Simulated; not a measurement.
An ordered 6-atom cell of In₃As₂N on the zincblende lattice, 6 atoms and 74 valence electrons in a cell of about 141 Å³, was run 6 times, each time on 4 threads of Arm Neoverse V2 (shared host).

```json
{"run": "relaxation, PBE", "k mesh": "8×8×8", "irreducible k": "59", "cutoff (eV)": "420", "plane waves": "2849", "bands": "45", "SCF iterations": "71", "wall time": "100 s", "peak host memory (GiB)": "0.68"}
{"run": "relaxation, r2SCAN", "k mesh": "8×8×8", "irreducible k": "59", "cutoff (eV)": "500", "plane waves": "3639", "bands": "45", "SCF iterations": "36", "wall time": "77 s", "peak host memory (GiB)": "0.9"}
{"run": "bands, PBE", "k mesh": "8×8×8", "irreducible k": "59", "cutoff (eV)": "420", "plane waves": "2753", "bands": "42", "SCF iterations": "8", "wall time": "?", "peak host memory (GiB)": "?"}
{"run": "single point, r2SCAN", "k mesh": "8×8×8", "irreducible k": "59", "cutoff (eV)": "500", "plane waves": "3639", "bands": "42", "SCF iterations": "8", "wall time": "24 s", "peak host memory (GiB)": "0.96"}
{"run": "single point, HSE06", "k mesh": "6×6×6", "irreducible k": "30", "cutoff (eV)": "420", "plane waves": "2753", "bands": "42", "SCF iterations": "27", "wall time": "?", "peak host memory (GiB)": "?"}
{"run": "single point, PBE+SOC", "k mesh": "8×8×8", "irreducible k": "59", "cutoff (eV)": "420", "plane waves": "2753", "bands": "84", "SCF iterations": "11", "wall time": "?", "peak host memory (GiB)": "?"}
```

Task: What time and memory did the runs marked ? need?

Result:

| run | wall time | peak host memory (GiB) |
| --- | --- | --- |
| single point, HSE06 | 8.9 min | 4.4 |
| bands, PBE | 17 s | 0.64 |
| single point, PBE+SOC | 76 s | 1.9 |

Only the levels marked +SOC include spin-orbit coupling.

Small gaps with spin-orbit coupling can be splittings of inverted bands, not the fundamental gap; semilocal functionals often invert bands that the real crystal keeps in order.
